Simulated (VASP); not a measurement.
**A VASP 6.6.1 single-point calculation on BaF$_{2}$**

INCAR

```
NBANDS = 19
NELM = 88
NSW = 0
IBRION = -1
LREAL = .FALSE.
ENCUT = 520
SIGMA = 0.02
ISIF = 2
GGA = RP
PREC = Accurate
LCHARG = .FALSE.
LASPH = .TRUE.
LWAVE = .FALSE.
EDIFF = 1E-7
ISMEAR = -1
```

KPOINTS

```
KPOINTS created by Atomic Simulation Environment
0
Gamma
8 8 8
0 0 0
```

POSCAR

```
Ba F
 1.0000000000000000
    -0.1032387924000000    2.9939249796000000    2.9939249796000000
     2.9939249796000000   -0.1032387924000000    2.9939249796000000
     2.9939249796000000    2.9939249796000000   -0.1032387924000000
 Ba  F
   1   2
Cartesian
  0.0000000000000000 -0.0000000000000000 -0.0000000000000000
  1.5013484315669303  1.5013484315669303  1.5013484315669305
  4.3832627352330702  4.3832627352330702  4.3832627352330693
```

The recommended PBE PAW datasets give the neutral cell 24 valence electrons.

Command

```
mpirun -np 1 vasp_std
```

OSZICAR

```
N       E                     dE             d eps       ncg     rms          rms(c)
DAV:   1     0.146838426168E+03    0.14684E+03   -0.13182E+04  2470   0.119E+03
DAV:   2    -0.105255758836E+02   -0.15736E+03   -0.15190E+03  3050   0.265E+02
DAV:   3    -0.177435612388E+02   -0.72180E+01   -0.71864E+01  3051   0.571E+01
DAV:   4    -0.178565147768E+02   -0.11295E+00   -0.11282E+00  2937   0.720E+00
DAV:   5    -0.178595099499E+02   -0.29952E-02   -0.29948E-02  2894   0.925E-01    0.899E+00
DAV:   6    -0.160378401044E+02    0.18217E+01   -0.73283E+00  2587   0.224E+01    0.445E+00
DAV:   7    -0.160766357603E+02   -0.38796E-01   -0.38264E-01  2716   0.451E+00    0.239E+00
DAV:   8    -0.161361836847E+02   -0.59548E-01   -0.93337E-02  2488   0.310E+00    0.396E-01
DAV:   9    -0.161460079476E+02   -0.98243E-02   -0.23911E-02  2579   0.113E+00    0.152E-01
DAV:  10    -0.161503875710E+02   -0.43796E-02   -0.58994E-03  2670   0.578E-01    0.620E-02
DAV:  11    -0.161504262466E+02   -0.38676E-04   -0.70955E-04  2891   0.214E-01    0.442E-02
DAV:  12    -0.161504170095E+02    0.92372E-05   -0.19848E-04  2533   0.118E-01    0.432E-03
DAV:  13    -0.161504182708E+02   -0.12613E-05   -0.41226E-06  2978   0.163E-02    0.280E-03
DAV:  14    -0.161504195152E+02   -0.12444E-05   -0.17560E-06  2542   0.110E-02    0.910E-04
DAV:  15    -0.161504196612E+02   -0.14600E-06   -0.31298E-07  2718   0.436E-03    0.875E-04
DAV:  16    -0.161504195336E+02    0.12762E-06   -0.11206E-07  2194   0.266E-03    0.335E-04
DAV:  17    -0.161504195352E+02   -0.16462E-08   -0.18552E-08  1998   0.115E-03
   1 F= -.16150420E+02 E0= -.16150420E+02  d E =-.483704E-11
```

From OUTCAR

```
k-points           NKPTS =     65   k-points in BZ     NKDIM =     65   number of bands    NBANDS=     19

   NELECT =      24.0000    total number of electrons

   dimension x,y,z NGX =    32 NGY =   32 NGZ =   32
   dimension x,y,z NGXF=    64 NGYF=   64 NGZF=   64

  energy-cutoff  :      520.00
  volume of cell :       56.45
      direct lattice vectors                 reciprocal lattice vectors
    -0.103238792  2.993924980  2.993924980    -0.158605778  0.164270270  0.164270270
     2.993924980 -0.103238792  2.993924980     0.164270270 -0.158605778  0.164270270
     2.993924980  2.993924980 -0.103238792     0.164270270  0.164270270 -0.158605778

 k-points in reciprocal lattice and weights: KPOINTS created by Atomic Simulation Env
   0.00000000  0.00000000  0.00000000       0.002
   0.12500000 -0.00000000 -0.00000000       0.012
   0.25000000 -0.00000000 -0.00000000       0.012
   0.37500000  0.00000000 -0.00000000       0.012
   0.50000000 -0.00000000 -0.00000000       0.006
   0.12500000  0.12500000  0.00000000       0.012
   0.25000000  0.12500000 -0.00000000       0.023
   0.37500000  0.12500000  0.00000000       0.023
   ...

 E-fermi :  -1.1650

 k-point     1 :       0.0000    0.0000    0.0000
  band No.  band energies     occupation
      1     -24.7210      2.00000
      2     -20.7882      2.00000
      3     -20.6509      2.00000
      4      -9.4824      2.00000
      5      -9.4824      2.00000
      6      -9.4571      2.00000
      7      -3.3087      2.00000
      8      -3.3087      2.00000
      9      -3.2170      2.00000
     10      -1.7785      2.00000
     11      -1.7276      2.00000
     12      -1.7276      2.00000
     13       5.6743      0.00000
     14       7.7675      0.00000
     15       7.7675      0.00000
     16      10.0960      0.00000
     17      10.0960      0.00000
     18      10.3942      0.00000
     19      14.1450      0.00000

 k-point     2 :       0.1250   -0.0000   -0.0000
  band No.  band energies     occupation
      1     -24.6836      2.00000
      2     -20.8072      2.00000
      3     -20.6970      2.00000
      4      -9.5087      2.00000
      5      -9.5076      2.00000
      6      -9.4880      2.00000
      7      -3.2291      2.00000
      8      -3.1702      2.00000
      9      -3.1117      2.00000
     10      -1.8504      2.00000
     11      -1.7819      2.00000
     12      -1.7576      2.00000
     13       6.0278      0.00000
     14       7.7148      0.00000
     15       7.8167      0.00000
     16       9.9112      0.00000
     17      10.0917      0.00000
     18      10.3895      0.00000
     19      13.5823      0.00000

 k-point     3 :       0.2500   -0.0000   -0.0000
  band No.  band energies     occupation
      1     -24.5891      2.00000
      2     -20.8876      2.00000
      3     -20.7781      2.00000
      4      -9.5666      2.00000
      5      -9.5641      2.00000
      6      -9.5596      2.00000
      7      -3.0379      2.00000
      8      -3.0292      2.00000
      9      -2.6768      2.00000
     10      -2.0858      2.00000
     11      -1.8265      2.00000
     12      -1.7977      2.00000
     13       6.8295      0.00000
     14       7.6107      0.00000
     15       7.9412      0.00000
     16       9.4964      0.00000
     17      10.0854      0.00000
     18      10.4181      0.00000
     19      12.6352      0.00000

 ...

  Total        3.2897453      3.2897453      3.2897453      0.2988282      0.2988282      0.2988282
  in kB       93.3741670     93.3741670     93.3741670      8.4817624      8.4817624      8.4817624
  external PRESSURE =      93.3741670 kB  Pullay stress =       0.0000000 kB

 POSITION                                       TOTAL-FORCE (eV/Angst)
 -----------------------------------------------------------------------------------
      0.00000      0.00000      0.00000         0.000000     -0.000000      0.000000
      1.50135      1.50135      1.50135         0.015173      0.015173      0.015173
      4.38326      4.38326      4.38326        -0.015173     -0.015173     -0.015173
 -----------------------------------------------------------------------------------
    total drift:                               -0.000000     -0.000000      0.000000

  FREE ENERGIE OF THE ION-ELECTRON SYSTEM (eV)
  ---------------------------------------------------
  free  energy   TOTEN  =       -16.1504195352 eV

  energy  without entropy=      -16.1504195352  energy(sigma->0) =      -16.15041954
```

It converged. Results: gap between bands v and c on the k mesh 7.30 eV; least direct gap on the k mesh 7.40 eV; pressure 9.3 GPa; largest force 0.03 eV/Å. Band v is the last that the valence electrons fill when counted band by band, and c is the next.

On sound settings PBE gives a gap of 6.98 eV on its mesh and a pressure of 6.3 GPa for the intended cell.

The run took about 58 s on one core of a shared host (Intel Xeon Platinum 8488C) and held 0.21 GiB at most.
